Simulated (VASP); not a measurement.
# SiC: G0W0 on PBE, by tags set and frequency points

SiC, F-43m (no. 216), 2 atoms in the cell. PBE, GW; PAW potentials Si_GW, C_GW (PBE set).

| Tags set | Frequency points | Quasiparticle gap on the mesh (eV) | Gap of the starting point on the mesh (eV) | Quasiparticle gap at the zone centre (eV) | Starting gap at the zone centre (eV) | Correction of the gap between the band edges on the mesh (eV) | Time (s) |
|---|---|---|---|---|---|---|---|
| NOMEGA = 48, OMEGAMAX left out | 48 | 2.11 | 1.31 | 7.32 | 6.22 | 0.80 | 12 |
| NOMEGA = 48, OMEGAMAX = 30 | 48 | 2.13 | 1.31 | 7.34 | 6.22 | 0.82 | 12 |
| NOMEGA = 96, OMEGAMAX left out | 96 | 2.10 | 1.31 | 7.29 | 6.22 | 0.79 | 13 |
| NOMEGA = 96, OMEGAMAX = 30 | 96 | 2.10 | 1.31 | 7.30 | 6.22 | 0.79 | 13 |
| NOMEGA = 96, OMEGAMAX = 20 | 96 | 2.10 | 1.31 | 7.29 | 6.22 | 0.79 | 13 |
| NOMEGA = 96, OMEGAMAX = 60 | 96 | 2.12 | 1.31 | 7.33 | 6.22 | 0.81 | 13 |
| NOMEGA = 200, OMEGAMAX left out | 200 | 2.09 | 1.31 | 7.29 | 6.22 | 0.78 | 14 |
| NOMEGA = 200, OMEGAMAX = 30 | 200 | 2.09 | 1.31 | 7.29 | 6.22 | 0.78 | 14 |

Limits: the gaps are those between levels on the mesh, so a band edge that lies off it isn't seen.

## Input of the first row

INCAR.step1:
```
SYSTEM = SiC
ALGO = Normal ; EDIFF = 1E-8
ENCUT = 500 ; GGA = PE
ISMEAR = 0 ; KPAR = 4
LASPH = .TRUE. ; LCHARG = .FALSE.
LREAL = .FALSE. ; LWAVE = .TRUE.
NELM = 150 ; PREC = Accurate
SIGMA = 0.05
```

INCAR.step2, as INCAR.step1 but for:
```
- ALGO = Normal
- NELM = 150
+ ALGO = Exact
+ ISTART = 1
+ LOPTICS = .TRUE.
+ NBANDS = 96
+ NELM = 1
```

INCAR.step3:
```
SYSTEM = SiC
ALGO = EVGW0 ; ENCUT = 500
ENCUTGW = 160 ; GGA = PE
ISMEAR = 0 ; ISTART = 1
KPAR = 4 ; LASPH = .TRUE.
LCHARG = .FALSE. ; LREAL = .FALSE.
LWAVE = .FALSE. ; NBANDS = 96
NBANDSGW = 8 ; NELMGW = 1
NOMEGA = 48 ; PREC = Accurate
PRECFOCK = Fast ; SIGMA = 0.05
```

KPOINTS:
```
k-points
0
Gamma
  4 4 4
```

POSCAR:
```
SiC
1.0
    0.0000000000      2.1790000000      2.1790000000
    2.1790000000      0.0000000000      2.1790000000
    2.1790000000      2.1790000000      0.0000000000
Si C
1 1
Direct
    0.0000000000      0.0000000000      0.0000000000
    0.7500000000      0.7500000000      0.7500000000
```

Commands (each step's output is kept before the next begins):
```
cat potpaw_PBE.64/Si_GW/POTCAR potpaw_PBE.64/C_GW/POTCAR > POTCAR
cp INCAR.step1 INCAR
mpirun -np 4 vasp_std > vasp.out
cp INCAR.step2 INCAR
mpirun -np 4 vasp_std > vasp.out
cp INCAR.step3 INCAR
mpirun -np 4 vasp_std > vasp.out
```

Changes of the last row against the first:
```
(step 3)
- NOMEGA = 48
+ NOMEGA = 200
+ OMEGAMAX = 30
```

VASP 6.6.1 took 12 s on 4 cores (AMD EPYC 7R13 (Zen 3)), a shared host.
